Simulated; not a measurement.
## Compounds of S: energies of formation from the elements

All-electron LAPW under PBEsol, scalar-relativistic, energies extrapolated to zero smearing, at cells relaxed on PAW files: YS (Fm-3m), a = 5.46 Å, b = 5.46 Å, c = 5.46 Å, α = 90.00°, β = 90.00°, γ = 90.00°; TiS (P-6m2), a = 3.22 Å, b = 3.22 Å, c = 3.19 Å, α = 90.00°, β = 90.00°, γ = 120.00°; HfS₂ (P-3m1), a = 3.59 Å, b = 3.59 Å, c = 5.95 Å, α = 90.00°, β = 90.00°, γ = 120.00°; ZrS₂ (P-3m1), a = 3.63 Å, b = 3.63 Å, c = 5.89 Å, α = 90.00°, β = 90.00°, γ = 120.00°.

The elements are taken as Hf hcp, S S6 rings, Ti hcp, Y hcp, Zr hcp, by the same method, without zero-point or thermal terms. The functional lacks long-range dispersion, which matters for the layered or molecular reference states. S6 rings stand in for α-S8. The PAW files were made under PBE. The structures needn't be the ground states, and some are hypothetical. Spin–orbit coupling is left out, and cells without a listed moment are non-magnetic or ran without spin. k spacings are 0.16 to 0.3 Å⁻¹, smearing 0.02 to 0.05 eV.

```tsv
compound	ΔE LAPW (eV/atom)	PAW − LAPW (meV/atom)	V (Å³/atom)
YS (Fm-3m)	?	-1.2	20.35
TiS (P-6m2)	?	-1.2	14.31
HfS₂ (P-3m1)	-1.612	-2.1	22.17
ZrS₂ (P-3m1)	-1.604	-1.4	22.37
```

Task: What belongs in the row "YS (Fm-3m)", column "ΔE LAPW (eV/atom)"?

Result: -2.170.

Task: Fill in "ΔE LAPW (eV/atom)" for the row "TiS (P-6m2)".

Result: -1.666.

Cost: 10 timed runs behind this (inputs of 2 to 3 atoms) took 2.2 to 56 s of wall time each (median 17 s), on one thread of various Arm Neoverse and Intel Xeon processors. Launch command of the longest: `dft run input.yaml --threads 1 --pin off --max-ram 2048MiB --backend cpu --events-out ev --progress --plain --runs-dir out`. The hosts were shared, and the program was a development build.
